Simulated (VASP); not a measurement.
# GaAs (Amm2) in VASP: further runs

One crystal, GaAs, is run at these levels: PBE+D2, PBE+D3, PBE+D3(BJ); tasks: relaxation of cell and atoms.

Program: VASP 6.6.1. These are calculated values, not measurements. Logs are shortened: lines on timing, memory, paths and dates and some standing lists are left out, and cuts for length are marked.

## Step 1: The crystal as given

Symmetry: Amm2, No. 38, orthorhombic system. Conventional cell: a = 5.456 Å, b = 4.909 Å, c = 4.154 Å, α = 90.00°, β = 90.00°, γ = 90.00°. Ga (site symmetry mm2) has 1 As at 1.84 Å as nearest neighbours. Around As (site symmetry mm2) lie 1 Ga at 1.84 Å.

The cell was built by a generator and needn't be a form met in nature.

## Step 2: Relaxation of cell and atoms, PBE+D2

INCAR reads:

```
PREC = Accurate
ENCUT = 600
EDIFF = 1E-6
ISMEAR = -1
SIGMA = 0.05
LREAL = False
LASPH = True
NELM = 60
ALGO = Normal
ISIF = 3
LWAVE = False
LCHARG = False
GGA = PE
IVDW = 1
IBRION = 2
NSW = 60
EDIFFG = -0.01
```

KPOINTS reads:

```
regular mesh
0
Gamma
  5 8 8
```

POSCAR reads:

```
GaAs
1.0
    5.4563277200      0.0000000000      0.0000000000
    0.0000000000      2.4542578700      2.0771624700
    0.0000000000     -2.4542578700      2.0771624700
Ga As
1 1
Direct
    0.0000000000      0.1380064600      0.1380064600
    0.0000000000      0.6942999900      0.6942999900
```

Potentials or basis: VASP PAW PBE potentials, release 64 (Ga_d, As).

Launch:

```bash
cat potpaw_PBE.64/Ga_d/POTCAR potpaw_PBE.64/As/POTCAR > POTCAR
mpirun -np 1 vasp_std > vasp.out
```

OUTCAR:

```text
PREC = Accurate
   ENCUT = 600
   EDIFF = 1E-6
   ISMEAR = -1
   LREAL = False
   LASPH = True
   NELM = 60
   ISIF = 3
   GGA = PE
   IVDW = 1
   IBRION = 2
   NSW = 60
   EDIFFG = -0.01
  IVDW =   1

 ion  position               nearest neighbor table
   1  0.000  0.138  0.138-   2 1.84   2 2.31   2 2.47   2 2.47
   2  0.000  0.694  0.694-   1 1.84   1 2.31   1 2.47   1 2.47

  LATTYP: Found a base centered orthorhombic cell.
 ALAT       =     4.1543249400
 B/A-ratio  =     1.1815435265
 C/A-ratio  =     1.3134089891

  Lattice vectors:

 A1 = (   0.0000000000,   2.4542578700,   2.0771624700)
 A2 = (   0.0000000000,  -2.4542578700,   2.0771624700)
 A3 = (   5.4563277200,   0.0000000000,   0.0000000000)

Analysis of symmetry for initial positions (statically):
=====================================================================
 Subroutine PRICEL returns:
 Original cell was already a primitive cell.

 Routine SETGRP: Setting up the symmetry group for a
 base centered orthorhombic supercell.

 Subroutine GETGRP returns: Found  4 space group operations
 (whereof  4 operations were pure point group operations)
 out of a pool of  8 trial point group operations.

The static configuration has the point symmetry C_2v.

Analysis of symmetry for dynamics (positions and initial velocities):
=====================================================================
 Subroutine PRICEL returns:
 Original cell was already a primitive cell.

 Routine SETGRP: Setting up the symmetry group for a
 base centered orthorhombic supercell.

 Subroutine GETGRP returns: Found  4 space group operations
 (whereof  4 operations were pure point group operations)
 out of a pool of  8 trial point group operations.

The dynamic configuration has the point symmetry C_2v.

 Subroutine INISYM returns: Found  4 space group operations
 (whereof  4 operations are pure point group operations),
 and found     1 'primitive' translations

----------------------------------------------------------------------------------------

                                     Primitive cell

  volume of cell :      55.6315

  direct lattice vectors                    reciprocal lattice vectors
     5.456327720  0.000000000  0.000000000     0.183273449  0.000000000  0.000000000
     0.000000000  2.454257870  2.077162470     0.000000000  0.203727573  0.240712995
     0.000000000 -2.454257870  2.077162470     0.000000000 -0.203727573  0.240712995

  length of vectors
     5.456327720  3.215273802  3.215273802     0.183273449  0.315353247  0.315353247

  position of ions in fractional coordinates (direct lattice)
     0.000000000  0.138006460  0.138006460
     0.000000000  0.694299990  0.694299990

  ion indices of the primitive-cell ions
   primitive index   ion index
                 1           1
                 2           2

----------------------------------------------------------------------------------------

 KPOINTS: regular mesh

Automatic generation of k-mesh.
 Grid dimensions read from file:
 generate k-points for:    5    8    8

 Generating k-lattice:

  Cartesian coordinates                     Fractional coordinates (reciprocal lattice)
     0.036654690  0.000000000  0.000000000     0.200000000  0.000000000  0.000000000
     0.000000000  0.025465947  0.030089124     0.000000000  0.125000000  0.000000000
     0.000000000 -0.025465947  0.030089124     0.000000000  0.000000000  0.125000000

  Length of vectors
     0.036654690  0.039419156  0.039419156

  Shift w.r.t. Gamma in fractional coordinates (k-lattice)
     0.000000000  0.000000000  0.000000000

 Subroutine IBZKPT returns following result:
 ===========================================

 Found     63 irreducible k-points:

 Following reciprocal coordinates:
            Coordinates               Weight
  0.000000  0.000000  0.000000      1.000000
  0.200000  0.000000  0.000000      2.000000
  0.400000  0.000000  0.000000      2.000000
  0.000000  0.125000 -0.000000      4.000000
  0.200000  0.125000 -0.000000      8.000000
  0.400000  0.125000 -0.000000      8.000000
[... 16 lines left out ...]
  0.200000  0.375000  0.125000      8.000000
  0.400000  0.375000  0.125000      8.000000
 [... further k-points ...]
   k-points           NKPTS =     63   k-points in BZ     NKDIM =     63   number of bands    NBANDS=     13
   number of dos      NEDOS =    301   number of ions     NIONS =      2
   total plane-waves  NPLWV =  37632
   dimension x,y,z NGX =    48 NGY =   28 NGZ =   28
   dimension x,y,z NGXF=    96 NGYF=   56 NGZF=   56
   ions per type =               1   1
   NGX,Y,Z   is equivalent  to a cutoff of  14.62, 14.48, 14.48 a.u.
   NGXF,Y,Z  is equivalent  to a cutoff of  29.25, 28.95, 28.95 a.u.
 SYSTEM =  unknown system
   PREC   = accura    normal or accurate (medium, high low for compatibility)
   ISTART =      0    job   : 0-new  1-cont  2-samecut
   ICHARG =      2    charge: 1-file 2-atom 10-const
   ISPIN  =      1    spin polarized calculation?
   LNONCOLLINEAR =      F non collinear calculations
   LSORBIT =      F    spin-orbit coupling
   LASPH  =      T    aspherical Exc in radial PAW
   ENCUT  =  600.0 eV  44.10 Ry    6.64 a.u.  10.90  6.42  6.42*2*pi/ulx,y,z
   NELM   =     60;   NELMIN=  2; NELMDL= -5     # of ELM steps
   EDIFF  = 0.1E-05   stopping-criterion for ELM
   LREAL  =      F    real-space projection
   EDIFFG = -.1E-01   stopping-criterion for IOM
   NSW    =     60    number of steps for IOM
   IBRION =      2    ionic relax: 0-MD 1-quasi-New 2-CG
   NFREE  =      1    steps in history (QN), initial steepest desc. (CG)
   ISIF   =      3    stress and relaxation
   ISYM   =      2    0-nonsym 1-usesym 2-fastsym
   POTIM  = 0.5000    time-step for ionic-motion
   TEBEG  =    0.0;   TEEND  =   0.0 temperature during run
   PSTRESS=    0.0 pullay stress
   NELECT =      18.0000    total number of electrons
   NUPDOWN=      -1.0000    fix difference up-down
   EMIN   =  10.00;   EMAX   =-10.00  energy-range for DOS
   EFERMI =   0.00;   METHOD = LEGACY
   ISMEAR =    -1;   SIGMA  =   0.05  broadening in eV -4-tet -1-fermi 0-gaus
   EFERMI_NEDOS =   21; number of points for ismear=-14 and -15
   IALGO  =     38    algorithm
   IMIX   =      4    mixing-type and parameters
     AMIX     =   0.40;   BMIX     =  1.00
     AMIX_MAG =   1.60;   BMIX_MAG =  1.00
  volume/ion in A,a.u.               =      27.82       187.71
  Fermi-wavevector in a.u.,A,eV,Ry     =   1.123894  2.123851 17.186028  1.263137
  Thomas-Fermi vector in A             =   2.260563
   LORBIT       =      0    0 simple, 1 ext, 2 COOP (PROOUT), +10 PAW based schemes
   GGA     = PE    functional components
   LHFCALC =     F    Hartree Fock is set to
   AEXX    =    0.0000 exact exchange contribution
   IVDW    =     1    specifies the selected vdW correction
   LEPSILON=     F    determine dielectric tensor
   LRPA    =     F    only Hartree local field effects (RPA)
 conjugate gradient relaxation of ions
 non-spin polarized calculation
  energy-cutoff  :      600.00
  volume of cell :       55.63
 maximum number of plane-waves:      1880
 NGX is ok and might be reduce to    48
   NGX = 21   NGY = 13   NGZ = 13

--------------------------------------- Ionic step        1  -------------------------------------------

 number of electron      18.0000003 magnetization

 Free energy of the ion-electron system (eV)
  ---------------------------------------------------
  ext. energy  EPLUGINS =         0.00000000
  ---------------------------------------------------
  free energy    TOTEN  =        -3.38584132 eV

  energy without entropy =       -3.38045804  energy(sigma->0) =       -3.38314968

------------------------ aborting loop because EDIFF is reached ----------------------------------------

  DFT-D2 method for vdW energy calculation

  Number of pair interactions contributing to vdW energy:   28212
[... 111 lines left out ...]
  FREE ENERGIE OF THE ION-ELECTRON SYSTEM (eV)
  ---------------------------------------------------
  free  energy   TOTEN  =        -4.5248305519 eV

  energy  without entropy=       -4.5175218940  energy(sigma->0) =       -4.52117622

 E-fermi :  -0.2456     XC(G=0):  -6.6280

 val. band max:       -0.2621260604   @ k =   0.0000  -0.3750   0.2500
 cond. band min:      -0.2248778940   @ k =   0.2000  -0.3750   0.3750
 fundamental gap:      0.0372481664
 Fermi energy:        -0.2455541720

 k-point     1 :       0.0000    0.0000    0.0000
  band No.  band energies     occupation
      1     -15.3822      2.00000
      2     -15.2872      2.00000
      3     -15.2755      2.00000
      4     -15.2745      2.00000
      5     -15.2740      2.00000
      6     -11.4257      2.00000
      7      -1.8385      2.00000
      8      -1.7599      2.00000
      9      -1.5957      2.00000
     10      -0.9484      2.00000
     11       3.4681      0.00000
     12       3.4721      0.00000
     13       4.6526      0.00000
[... 354 lines left out ...]
  band No.  band energies     occupation
      1     -15.3585      2.00000
      2     -15.2996      2.00000
      3     -15.2823      2.00000
      4     -15.2759      2.00000
      5     -15.2546      2.00000
      6     -10.6816      2.00000
      7      -5.6410      2.00000
      8      -2.2677      2.00000
      9      -1.3418      2.00000
     10       1.6934      0.00000
     11       2.4719      0.00000
     12       3.7012      0.00000
     13       6.5278      0.00000

 [... further k-points ...]

[... ionic steps 4 to 35 ...]

--------------------------------------- Ionic step       36  -------------------------------------------

 number of electron      18.0000008 magnetization

------------------------ aborting loop because EDIFF is reached ----------------------------------------
[... 79 lines left out ...]
--------------------------------------- Ionic step       38  -------------------------------------------

 number of electron      18.0000006 magnetization

 Free energy of the ion-electron system (eV)
  ---------------------------------------------------
  ext. energy  EPLUGINS =         0.00000000
  ---------------------------------------------------
  free energy    TOTEN  =        -7.23632831 eV

  energy without entropy =       -7.23485547  energy(sigma->0) =       -7.23559189

 E-fermi :   2.1894     XC(G=0):  -8.1327

 val. band max:        2.0268882611   @ k =   0.0000   0.5000   0.5000
 cond. band min:       2.2468135055   @ k =   0.0000  -0.3750   0.2500
 fundamental gap:      0.2199252443
 Fermi energy:         2.1894142039

 k-point     1 :       0.0000    0.0000    0.0000
  band No.  band energies     occupation
      1     -13.5484      2.00000
      2     -13.4332      2.00000
      3     -13.4326      2.00000
      4     -13.3681      2.00000
      5     -13.3675      2.00000
      6     -10.2352      2.00000
      7       0.4368      2.00000
      8       0.4887      2.00000
      9       0.6776      2.00000
     10       1.4073      2.00000
     11       5.7608      0.00000
     12       5.8334      0.00000
     13       5.9313      0.00000
[... 354 lines left out ...]
  band No.  band energies     occupation
      1     -13.5153      2.00000
      2     -13.4299      2.00000
      3     -13.3895      2.00000
      4     -13.3811      2.00000
      5     -13.3721      2.00000
      6      -9.1506      2.00000
      7      -3.7685      2.00000
      8      -0.8574      2.00000
      9      -0.2745      2.00000
     10       4.1949      0.00000
     11       4.6300      0.00000
     12       7.0644      0.00000
     13       8.2562      0.00000

 [... further k-points ...]

------------------------ aborting loop because EDIFF is reached ----------------------------------------

  DFT-D2 method for vdW energy calculation

  Number of pair interactions contributing to vdW energy:   26090
[... 27 lines left out ...]
  FREE ENERGIE OF THE ION-ELECTRON SYSTEM (eV)
  ---------------------------------------------------
  free  energy   TOTEN  =        -7.6731530790 eV

  energy  without entropy=       -7.6716802380  energy(sigma->0) =       -7.67241666

 reached required accuracy - stopping structural energy minimisation
```

Wall time 9.1 min (1 thread of Intel Xeon 6975P-C (Granite Rapids), shared host); peak memory 0.25 GiB.

What came out:

```yaml
Free_energy: -7.6732 eV
Relaxed_volume: 30.09 Å³/atom
Relaxed_cell: a = 4.243 Å, b = 4.025 Å, c = 4.025 Å, α = 61.08°, β = 90.00°, γ = 90.00°
Space_group_after_relaxing_to_0.05_Å: Amm2 (No. 38)
Energy_gained_by_relaxing: 1946.6 meV/atom
Ionic_steps: 38
Pressure_after_relaxing: 0.0 GPa
Band_gap_on_the_k_mesh: none (metal or under the smearing width)
Dispersion_energy_per_atom: -0.218 eV
```

The path:
```csv
step,energy change (eV),largest force (eV/Å),pressure (GPa),volume (Å³)
1,0.0000,12.5966,38.22,55.63
2,-0.4446,8.2091,2.82,116.69
3,-0.7448,7.6076,2.68,112.96
4,-0.9517,7.1932,2.55,110.14
5,-1.6929,6.0395,2.23,96.41
6,-1.0198,0.1577,-11.00,116.83
7,-2.4908,0.0868,-5.95,105.46
8,-2.5393,0.1992,-5.33,104.06
9,-2.5528,0.6048,-4.61,102.58
10,-3.4127,0.1927,-4.38,86.84
11,19.0374,43.5167,188.90,44.73
12,-3.4903,0.2165,-4.06,85.23
13,-2.6655,4.4734,17.45,64.10
14,-3.6824,0.1567,-2.76,80.68
15,-3.7520,1.1058,1.15,73.82
16,-3.7703,0.6883,-0.36,76.24
17,-3.7705,0.7671,-0.07,75.74
18,-3.8126,0.2717,0.35,74.33
19,-3.8224,0.1624,0.80,73.29
20,-3.8322,0.0042,-0.67,74.17
21,-3.8361,0.0424,-0.21,73.87
22,-3.8387,0.0231,-0.26,73.44
23,-3.8459,0.0331,-0.41,72.15
24,-3.8578,0.1418,-0.82,69.51
25,-3.8603,0.3458,-1.92,64.08
26,-3.8634,0.2278,-1.28,67.29
27,-3.8644,0.2272,-1.26,67.08
28,-3.8673,0.2238,-1.17,66.44
29,-3.8723,0.2170,-0.98,65.16
30,-3.8792,0.2007,-0.56,62.62
31,-3.8731,0.1262,0.57,57.61
32,-3.8805,0.1886,-0.25,61.21
33,-3.8830,0.1855,-0.20,61.05
34,-3.8884,0.1754,0.06,60.59
35,-3.8906,0.1567,0.65,59.65
36,-3.8912,0.1625,0.42,59.96
37,-3.8930,0.0360,0.06,60.13
38,-3.8931,0.0018,-0.02,60.17
```

Final structure:
```
Ga As
1.0
     4.24326    0.00000    0.00000
     0.00000    2.04522    3.46673
     0.00000   -2.04522    3.46673
Ga As
1 1
Direct
  0.00000 0.24818 0.24818
  0.00000 0.58413 0.58413
```

Caveat: atom-pairwise D2, TS and ULG terms overbind metals.

## Step 3: Relaxation of cell and atoms, PBE+D3

INCAR, as its differences from that of step 2:

```diff
@@ -13,3 +13,3 @@
 GGA = PE
-IVDW = 1
+IVDW = 11
 IBRION = 2
```

KPOINTS is that of step 2.

POSCAR is that of step 2.

Potentials or basis: VASP PAW PBE potentials, release 64 (Ga_d, As).

Launch:

```bash
cat potpaw_PBE.64/Ga_d/POTCAR potpaw_PBE.64/As/POTCAR > POTCAR
mpirun -np 1 vasp_std > vasp.out
```

It took 9.8 min on 1 thread of Intel Xeon 6975P-C (Granite Rapids), shared host; peak memory 0.24 GiB.

The run converged. Its results:

| Quantity | Value |
| --- | --- |
| Free energy | -7.5787 eV |
| Relaxed volume | 31.68 Å³/atom |
| Relaxed cell | a = 4.410 Å, b = 4.049 Å, c = 4.049 Å, α = 61.20°, β = 90.00°, γ = 90.00° |
| Space group after relaxing (to 0.05 Å) | Amm2 (No. 38) |
| Energy gained by relaxing | 1955.0 meV/atom |
| Ionic steps | 53 |
| Pressure after relaxing | 0.0 GPa |
| Largest force after relaxing | 0.004 eV/Å |
| Band gap on the k mesh | none (metal or under the smearing width) |
| Dispersion energy per atom | -0.156 eV |

Forces on the atoms (eV/Å):
```
Ga   0.000  0.000  0.004
As   0.000  0.000 -0.004
```

The path:
| step | energy change (eV) | largest force (eV/Å) | pressure (GPa) | volume (Å³) |
| --- | --- | --- | --- | --- |
| 1 | 0.0000 | 12.6077 | 37.66 | 55.63 |
| 3 | -0.8882 | 7.7245 | 2.88 | 111.82 |
| 5 | -1.3644 | 0.2337 | -7.43 | 124.40 |
| 7 | -1.7707 | 1.8589 | -3.70 | 116.97 |
| 9 | 0.2121 | 6.6291 | 51.81 | 53.05 |
| 11 | -3.6067 | 1.9981 | 4.46 | 71.02 |
| 13 | -3.7123 | 0.0943 | 4.69 | 69.64 |
| 15 | -3.8348 | 0.1310 | -1.91 | 77.21 |
| 17 | -3.8482 | 0.1016 | -0.59 | 75.40 |
| 19 | -3.8641 | 0.3901 | -0.29 | 73.81 |
| 21 | -3.8717 | 0.1393 | -0.20 | 73.27 |
| 23 | -3.8745 | 0.1070 | 0.03 | 72.37 |
| 25 | -3.8811 | 0.1596 | -0.75 | 71.50 |
| 27 | -3.8817 | 0.1773 | -1.03 | 71.19 |
| 29 | -3.8874 | 0.1679 | -1.01 | 70.00 |
| 31 | -3.9042 | 0.1243 | -0.89 | 64.65 |
| 33 | -3.9085 | 0.1088 | -0.01 | 62.91 |
| 35 | -3.9086 | 0.1099 | 0.12 | 62.79 |
| 37 | -3.9097 | 0.0067 | 0.01 | 62.94 |
| 39 | -3.9099 | 0.0016 | 0.05 | 63.01 |
| 41 | -3.9100 | 0.0010 | 0.01 | 63.06 |
| 43 | -3.9100 | 0.0012 | -0.02 | 63.26 |
| 45 | -3.9100 | 0.0021 | -0.09 | 63.41 |
| 47 | -3.9100 | 0.0024 | -0.11 | 63.35 |
| 49 | -3.9100 | 0.0035 | -0.12 | 63.39 |
| 51 | -3.9100 | 0.0035 | -0.02 | 63.37 |
| 53 | -3.9100 | 0.0037 | 0.00 | 63.36 |

Final structure:
```
Ga As
1.0
     4.41029    0.00000    0.00000
     0.00000    2.06096    3.48509
     0.00000   -2.06096    3.48509
Ga As
1 1
Direct
  0.00000 0.24808 0.24808
  0.00000 0.58422 0.58422
```

Levels at points of the mesh, in eV from the Fermi level:
```
           k point  band 5  band 6  band 7  band 8  band 9  band 10  band 11  band 12  band 13
(0.00, 0.00, 0.00)  -15.41  -12.17   -1.74   -1.55   -1.35    -0.72     3.60     3.79     3.90
(0.00, 0.50, 0.00)  -15.41  -10.80   -7.17   -2.81   -0.21     0.99     2.91     5.88     6.32
(0.00, 0.50, 0.50)  -15.41  -10.72   -7.11   -3.02   -0.16     0.65     2.97     5.98     6.43
```

[end of part 1 of 2]
